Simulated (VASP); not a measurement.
# HfSiO4 (I4_1/amd) in VASP: a series of runs, part 2 of 2

VASP 6.6.1. The steps go on from the part before.

## 3. Born charges and dielectric tensor, PBE

INCAR reads:

```
SYSTEM = HfSiO4
PREC     = Accurate       ! precision mode
ENCUT    = 520            ! plane-wave cutoff, eV
EDIFF    = 1E-8           ! SCF threshold, eV
ISMEAR   = 0              ! smearing method
SIGMA    = 0.02           ! smearing width, eV
LREAL    = .FALSE.        ! projectors in reciprocal space
LASPH    = .TRUE.         ! aspherical terms in the spheres
NELM     = 80             ! most SCF steps
ALGO     = Normal         ! electronic algorithm
ISIF     = 2              ! what is computed and relaxed
LWAVE    = .FALSE.        ! write WAVECAR
LCHARG   = .FALSE.        ! write CHGCAR
GGA      = PE             ! functional
LEPSILON = .TRUE.         ! dielectric tensor by DFPT
KPAR     = 4
```

KPOINTS reads:

```
Automatic mesh
0
G
  6 6 6
  0 0 0
```

POSCAR reads:

```
HfSiO4
1.0
   -3.3104500000      3.3104500000      3.0029000000
    3.3104500000     -3.3104500000      3.0029000000
    3.3104500000      3.3104500000     -3.0029000000
Hf Si O
2 2 8
Direct
    0.0000000000      0.0000000000      0.0000000000
    0.7500000000      0.2500000000      0.5000000000
    0.5000000000      0.5000000000      0.0000000000
    0.2500000000      0.7500000000      0.5000000000
    0.1336540000      0.3184000000      0.8152540000
    0.5031460000      0.3184000000      0.1847460000
    0.2468540000      0.9316000000      0.3152540000
    0.6163460000      0.9316000000      0.6847460000
    0.6816000000      0.8663460000      0.1847460000
    0.6816000000      0.4968540000      0.8152540000
    0.0684000000      0.3836540000      0.3152540000
    0.0684000000      0.7531460000      0.6847460000
```

Potentials or basis: VASP PAW PBE potentials, release 64 (Hf_pv, Si, O).

Launch:

```sh
cat potpaw_PBE.64/Hf_pv/POTCAR potpaw_PBE.64/Si/POTCAR potpaw_PBE.64/O/POTCAR > POTCAR
mpirun -np 4 vasp_std > vasp.out
```

OUTCAR:

```text
SYSTEM = HfSiO4
   PREC = Accurate
   ENCUT = 520
   EDIFF = 1E-8
   ISMEAR = 0
   LREAL = .FALSE.
   LASPH = .TRUE.
   NELM = 80
   ISIF = 2
   GGA = PE
   LEPSILON = .TRUE.

 ion  position               nearest neighbor table
   1  0.000  0.000  0.000-   7 2.13  12 2.13  11 2.13   8 2.13   5 2.27   9 2.27   6 2.27  10 2.27
                             3 3.00   3 3.00   2 3.64   2 3.64   2 3.64   2 3.64
   2  0.750  0.250  0.500-   6 2.13  10 2.13   9 2.13   5 2.13   8 2.27  11 2.27  12 2.27   7 2.27
                             4 3.00   4 3.00   1 3.64   1 3.64   1 3.64   1 3.64
   3  0.500  0.500  0.000-   5 1.64   9 1.64   6 1.64  10 1.64   1 3.00   1 3.00
   4  0.250  0.750  0.500-   8 1.64  11 1.64   7 1.64  12 1.64   2 3.00   2 3.00
   5  0.134  0.318  0.815-   3 1.64   2 2.13   1 2.27
   6  0.503  0.318  0.185-   3 1.64   2 2.13   1 2.27
   7  0.247  0.932  0.315-   4 1.64   1 2.13   2 2.27
   8  0.616  0.932  0.685-   4 1.64   1 2.13   2 2.27
   9  0.682  0.866  0.185-   3 1.64   2 2.13   1 2.27
  10  0.682  0.497  0.815-   3 1.64   2 2.13   1 2.27
  11  0.068  0.384  0.315-   4 1.64   1 2.13   2 2.27
  12  0.068  0.753  0.685-   4 1.64   1 2.13   2 2.27

  LATTYP: Found a body centered tetragonal cell.
 ALAT       =     6.6209000000
 C/A-ratio  =     0.9070972224

  Lattice vectors:

 A1 = (  -3.3104500000,   3.3104500000,   3.0029000000)
 A2 = (   3.3104500000,  -3.3104500000,   3.0029000000)
 A3 = (   3.3104500000,   3.3104500000,  -3.0029000000)

Analysis of symmetry for initial positions (statically):
=====================================================================
 Subroutine PRICEL returns:
 Original cell was already a primitive cell.

 Routine SETGRP: Setting up the symmetry group for a
 body centered tetragonal supercell.

 Subroutine GETGRP returns: Found 16 space group operations
 (whereof  8 operations were pure point group operations)
 out of a pool of 16 trial point group operations.

The static configuration has the point symmetry D_2d.
 The point group associated with its full space group is D_4h.

Analysis of symmetry for dynamics (positions and initial velocities):
=====================================================================
 Subroutine PRICEL returns:
 Original cell was already a primitive cell.

 Routine SETGRP: Setting up the symmetry group for a
 body centered tetragonal supercell.

 Subroutine GETGRP returns: Found 16 space group operations
 (whereof  8 operations were pure point group operations)
 out of a pool of 16 trial point group operations.

The dynamic configuration has the point symmetry D_2d.
 The point group associated with its full space group is D_4h.

 Subroutine INISYM returns: Found 16 space group operations
 (whereof  8 operations are pure point group operations),
 and found     1 'primitive' translations

----------------------------------------------------------------------------------------

                                     Primitive cell

  volume of cell :     131.6361

  direct lattice vectors                    reciprocal lattice vectors
    -3.310450000  3.310450000  3.002900000     0.000000000  0.151036868  0.166505711
     3.310450000 -3.310450000  3.002900000     0.151036868  0.000000000  0.166505711
     3.310450000  3.310450000 -3.002900000     0.151036868  0.151036868  0.000000000

[... 1329 lines left out ...]
      3.31045     -0.00000      1.50145        -0.000000     -0.000000      0.000000
      3.31045      2.08727     -1.09065        -0.000000      0.001654     -0.003000
     -0.00000      1.22318      1.91225        -0.000000     -0.001654     -0.003000
      3.31045     -1.22318      2.59210        -0.000000      0.001654      0.003000
      3.31045      1.22318      2.59210        -0.000000     -0.001654      0.003000
      1.22318     -0.00000      4.09355        -0.001654     -0.000000      0.003000
      2.08727      3.31045      1.09065         0.001654      0.000000      0.003000
      2.08727      0.00000      0.41080         0.001654      0.000000     -0.003000
      4.53363     -0.00000      0.41080        -0.001654     -0.000000     -0.003000
 -----------------------------------------------------------------------------------
    total drift:                               -0.000000     -0.000000      0.000000

  FREE ENERGIE OF THE ION-ELECTRON SYSTEM (eV)
  ---------------------------------------------------
  free  energy   TOTEN  =      -108.6660208054 eV

  energy  without entropy=     -108.6660208054  energy(sigma->0) =     -108.66602081

 HEAD OF MICROSCOPIC STATIC DIELECTRIC TENSOR (INDEPENDENT PARTICLE, excluding Hartree and local field effects)
 ------------------------------------------------------
           3.932721     0.000000     0.000000
           0.000000     3.932721    -0.000000
           0.000000     0.000000     4.213196
 ------------------------------------------------------

 Free energy of the ion-electron system (eV)
  ---------------------------------------------------
  ---------------------------------------------------
  free energy    TOTEN  =        -1.11552917 eV

  energy without entropy =       -1.11552917

------------------------ aborting loop because EDIFF is reached ----------------------------------------

--------------------------------------- Ionic step        2  -------------------------------------------

------------------------ aborting loop because EDIFF is reached ----------------------------------------

--------------------------------------- Ionic step        3  -------------------------------------------

 Free energy of the ion-electron system (eV)
  ---------------------------------------------------
  ---------------------------------------------------
  free energy    TOTEN  =        -1.21515513 eV

  energy without entropy =       -1.21515513

------------------------ aborting loop because EDIFF is reached ----------------------------------------

 PIEZOELECTRIC TENSOR FIELD DIRECTION 3  (e Angst)
 -----------------------------------------------------------------------------
     0.00062  0.00000  0.00000           (  0.00001  0.00000  0.00000)
     0.00000  0.00062  0.00000           (  0.00000  0.00001  0.00000)
     0.00000  0.00000 -0.00106           (  0.00000  0.00000  0.00000)

 PIEZOELECTRIC TENSOR FIELD DIRECTION 3  (C/m^2)
 -----------------------------------------------------------------------------
     0.00007  0.00000  0.00000
     0.00000  0.00007  0.00000
     0.00000  0.00000 -0.00013

 MACROSCOPIC STATIC DIELECTRIC TENSOR (including local field effects in DFT)
 ------------------------------------------------------
           3.845057     0.000000     0.000000
           0.000000     3.845057     0.000000
           0.000000     0.000000     4.089381
 ------------------------------------------------------

 PIEZOELECTRIC TENSOR (including local field effects)  for field in x, y, z        (e  Angst)
          XX          YY          ZZ          XY          YZ          ZX
  --------------------------------------------------------------------------------
  x     0.00000     0.00000    -0.00000     0.00000     0.00000     0.00000
  y     0.00000     0.00000     0.00000     0.00000     0.00000     0.00000
  z     0.00000     0.00000     0.00000     0.00000     0.00000     0.00000

 PIEZOELECTRIC TENSOR (including local field effects)  for field in x, y, z        (C/m^2)
          XX          YY          ZZ          XY          YZ          ZX
  --------------------------------------------------------------------------------
  x     0.00000     0.00000    -0.00000     0.00000     0.00000     0.00000
  y     0.00000     0.00000     0.00000     0.00000     0.00000     0.00000
  z     0.00000     0.00000     0.00000     0.00000     0.00000     0.00000

 BORN EFFECTIVE CHARGES (including local field effects) (in |e|, cummulative output)
 ---------------------------------------------------------------------------------
 ion    1
    1     5.28486     0.00000     0.00000
    2    -0.00000     5.28486     0.00000
    3     0.00000     0.00000     4.64899
 ion    2
    1     5.28486     0.00000     0.00000
    2    -0.00000     5.28486     0.00000
    3     0.00000     0.00000     4.64899
 ion    3
    1     3.14770     0.00000    -0.00000
    2    -0.00000     3.14770     0.00000
    3     0.00000     0.00000     4.26327
 ion    4
    1     3.14770     0.00000    -0.00000
    2    -0.00000     3.14770     0.00000
    3     0.00000     0.00000     4.26327
 ion    5
[... 16 lines left out ...]
    1    -3.06648     0.00000    -0.33785
    2     0.00000    -1.14980     0.00000
    3    -0.17342     0.00000    -2.22807
 ion   10
    1    -3.06648     0.00000     0.33785
    2     0.00000    -1.14980     0.00000
    3     0.17342    -0.00000    -2.22807
 ion   11
    1    -3.06648     0.00000    -0.33785
    2     0.00000    -1.14980     0.00000
    3    -0.17342    -0.00000    -2.22807
 ion   12
    1    -3.06648     0.00000     0.33785
    2     0.00000    -1.14980     0.00000
    3     0.17342    -0.00000    -2.22807
```

Wall time 9.7 min (4 MPI ranks of Intel Xeon 6975P-C (Granite Rapids), shared host); peak memory 0.76 GiB.

Results:

```
Band gap on the k mesh                  : 5.34 eV, indirect (least direct gap 5.67 eV)
Electronic dielectric tensor (diagonal) : 3.85, 3.85, 4.09
Born charges (mean of the diagonal)     : Hf +5.07; Si +3.52; O -2.15 e
```

Electronic dielectric tensor:
```
3.85 0.00 0.00
0.00 3.85 0.00
0.00 0.00 4.09
```

Born effective charge tensors (e):
atom 1, Hf
```
5.28 0.00 0.00
0.00 5.28 0.00
0.00 0.00 4.65
```
atom 2, Hf
```
5.28 0.00 0.00
0.00 5.28 0.00
0.00 0.00 4.65
```
atom 3, Si
```
3.15 0.00 0.00
0.00 3.15 0.00
0.00 0.00 4.26
```
atom 4, Si
```
3.15 0.00 0.00
0.00 3.15 0.00
0.00 0.00 4.26
```
atom 5, O
```
-1.15  0.00  0.00
 0.00 -3.07 -0.34
 0.00 -0.17 -2.23
```
atom 6, O
```
-1.15  0.00  0.00
 0.00 -3.07  0.34
 0.00  0.17 -2.23
```
atom 7, O
```
-1.15  0.00  0.00
 0.00 -3.07  0.34
 0.00  0.17 -2.23
```
atom 8, O
```
-1.15  0.00  0.00
 0.00 -3.07 -0.34
 0.00 -0.17 -2.23
```
atom 9, O
```
-3.07  0.00 -0.34
 0.00 -1.15  0.00
-0.17  0.00 -2.23
```
atom 10, O
```
-3.07  0.00  0.34
 0.00 -1.15  0.00
 0.17  0.00 -2.23
```
atom 11, O
```
-3.07  0.00 -0.34
 0.00 -1.15  0.00
-0.17  0.00 -2.23
```
atom 12, O
```
-3.07  0.00  0.34
 0.00 -1.15  0.00
 0.17  0.00 -2.23
```

Caveat: spin-orbit coupling is left out, which moves the levels of the heavy elements. A k mesh can miss the band edges.
